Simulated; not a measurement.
The calculation used DFT PBE, scalar-relativistic, plane waves, PAW. All cells share a 420 eV cutoff and Γ-centred k meshes spaced about 0.3 Å⁻¹ or finer (0.25 for metals, 2π included). No spin polarisation.

A search over trial structures of MgZnS gave this relaxed cell.

```
Mg Zn S
1.0
     3.64191    0.00000    0.00000
     0.00000    3.64191    0.00000
     0.00000    0.00000    8.15942
Mg Zn S
2 2 2
Cartesian
  1.8210 0.0000 6.7600
  0.0000 1.8210 1.3994
  0.0000 1.8210 4.3734
  1.8210 0.0000 3.7860
  0.0000 1.8210 6.8622
  1.8210 0.0000 1.2973
```

Wave vectors count in units of this cell's reciprocal vectors.

Q: Does it survive phonon and random-displacement tests?

A: No. The phonons on a 2×2×1 q mesh of the computed 6-atom cell go imaginary, to 59i cm⁻¹ at q = (-0.50, -0.50, 0.00). (Phonon run: 8×8×4 k mesh, Gaussian smearing of 0.10 eV.) With atoms moved at random and symmetry off, it falls by 22 meV/atom into P-42_1m (No. 113). Conventional cell: a = 5.102 Å, c = 8.231 Å. Mg is surrounded by 5 S at 2.55–2.68 Å, 1 Zn at 3.06 Å, 2 Zn at 3.34 Å and 8 Mg at 3.59–3.73 Å; Zn has 1 S at 2.57 Å, 5 Zn at 2.66–2.69 Å and 1 Mg at 3.06 Å; S has 5 Mg at 2.55–2.68 Å and 1 Zn at 2.57 Å.

```
Mg Zn S
1.0
     5.10234    0.00000    0.00000
     0.00000    5.10234    0.00000
     0.00000    0.00000    8.23087
Mg Zn S
4 4 4
Direct
  0.25097 0.75097 0.33477
  0.74903 0.24903 0.33477
  0.75097 0.74903 0.66523
  0.24903 0.25097 0.66523
  0.31593 0.18407 0.03263
  0.68407 0.81593 0.03263
  0.81593 0.31593 0.96737
  0.18407 0.68407 0.96737
  0.24899 0.25101 0.33952
  0.75101 0.74899 0.33952
  0.25101 0.75101 0.66048
  0.74899 0.24899 0.66048
```

Phonons of metals hang on the k mesh and the smearing.

Wall times, where recorded: PBE cell relaxation (2 runs, 6 to 12 atoms), 16 to 35 s each on 1 to 4 threads; PBE phonon run, 1.8 min on 3 threads. They ran on Intel Xeon 6975P-C (Granite Rapids). Launch command of the longest: `dft run input.yaml --threads 3 --pin off --max-ram 7680MiB --backend cpu --events-out ev --progress --plain --runs-dir out`. This isn't a like-for-like benchmark. The hosts were shared, and the program was a development build.
